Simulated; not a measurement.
**RbYbO2 (NaFeO2 type): screened U and J from constrained RPA**

One table from this session's results is given with a row withheld; the runs are named, their logs left out.

Program: an electronic-structure code. Level of theory: DFT without spin or U, then constrained RPA, scalar-relativistic, plane waves, PAW. These are calculated values, not measurements.

1 further run of the same task is left out (set aside as unsound or not needed).

## The starting structure

Symmetry: R-3m, No. 166, trigonal system. The conventional cell has a = 3.418 Å, b = 3.418 Å, c = 19.153 Å, α = 90.00°, β = 90.00°, γ = 120.00°. Rb (site symmetry -3m) has 6 O at 2.85 Å as nearest neighbours. Yb (site symmetry -3m) has 6 O at 2.27 Å as nearest neighbours. O (site symmetry 3m) is surrounded by 3 Yb at 2.27 Å and 3 Rb at 2.85 Å.

Structure file:

```xyz
4
Lattice="1.7089 0.9866 6.3843 -1.7089 0.9866 6.3843 0.0000 -1.9732 6.3843" Properties=species:S:1:pos:R:3 pbc="T T T"
Rb    0.0000    0.0000    9.5764
Yb    0.0000    0.0000    0.0000
O     0.0000    0.0000    5.2526
O     0.0000    0.0000   13.9001
```

An earlier run on this cell at PBE gave 4.36 GPa at 16.146 Å³/atom (8×8×8 mesh), no gap, moments in the atoms' spheres Yb 0.79; O 0.10 μB. The cell is compressed at this level.

All runs below keep this geometry.

Set-up of the first run:

input.yaml

```yaml
crystal:
  lattice:
    - [1.7088770769, 0.9866206404, 6.3842513704]
    - [-1.7088770769, 0.9866206404, 6.3842513704]
    - [0.0, -1.9732412807, 6.3842513704]
  atoms:
    - { symbol: Rb, position: [0.5, 0.5, 0.5] }
    - { symbol: Yb, position: [0.0, 0.0, 0.0] }
    - { symbol: O, position: [0.2742482668, 0.2742482668, 0.2742482668] }
    - { symbol: O, position: [0.7257517332, 0.7257517332, 0.7257517332] }
basis:
  ecutwfc: 420
  ecutrho_ratio: 4
kpoints:
  mp_grid: { grid: [4, 4, 4] }
hamiltonian:
  xc: pbe
scf:
  occupations: { method: gaussian, width: 0.05 }
  n_extra_bands: 21
output:
  forces: true
  stress: true
  eigenvalues: true
  populations: true
  hubbard: { sites: [{ species: Yb, l: f }] }
  dos: { projected: true, de: 0.02 }
  write_density: true
  write_potential: true
  elf: true
  volumetric_format: npy
```

Launch:

```sh
$ dft run input.yaml --threads 4 --pin off --max-ram 6144MiB --backend cpu --events-out ev --progress --plain --runs-dir out
```

Among the steps run: The state to be screened: PBE, no spin, no U; Constrained RPA on PBE, f model; Constrained RPA on PBE, f and p model; The state to be screened: PBEsol, no spin, no U; Constrained RPA on PBEsol, f model; Constrained RPA on PBEsol, f and p model.

One table of the session follows, with a row left open; its other results are not shown here.

| functional | model | U (eV) | U′ (eV) |
| --- | --- | --- | --- |
| PBE | f | 8.11 | 6.56 |
| PBE | f and p | ? | ? |
| PBEsol | f | 8.07 | 6.52 |
| PBEsol | f and p | 11.65 | 9.89 |

Estimate the missing values for PBE, f and p.

**Answer.** U (eV): 11.81; U′ (eV): 10.05. In the column «U (eV)» it is the highest.

V and U are intra-orbital values; DFT+U takes the shell averages.

Screening cuts the intra-orbital interaction on Yb 4f from 32.0 to 8.11 eV in the f model, while J changes much less, from 0.87 to 0.72 eV. With the anion p bands in the window, U becomes 11.8 eV and V 35.8 eV: the orbitals change shape, and the transitions inside the wider window no longer screen. A U belongs with its model. These are static values on a coarse mesh, from a state without spin, U or spin–orbit coupling; open f bands then sit at the Fermi level whatever the real compound does, and f weight outside the window still screens.

Wall-clock times with 4 atoms in the input: PBE fixed-volume relaxation, 17 s; PBE single point (3 runs), 0.86 to 34 s each; PBEsol single point (3 runs), 1.1 to 35 s each. They ran on 4 threads of AMD EPYC 9R14 (Zen 4). This isn't a like-for-like benchmark. The hosts were shared with other jobs. The program was a development build.
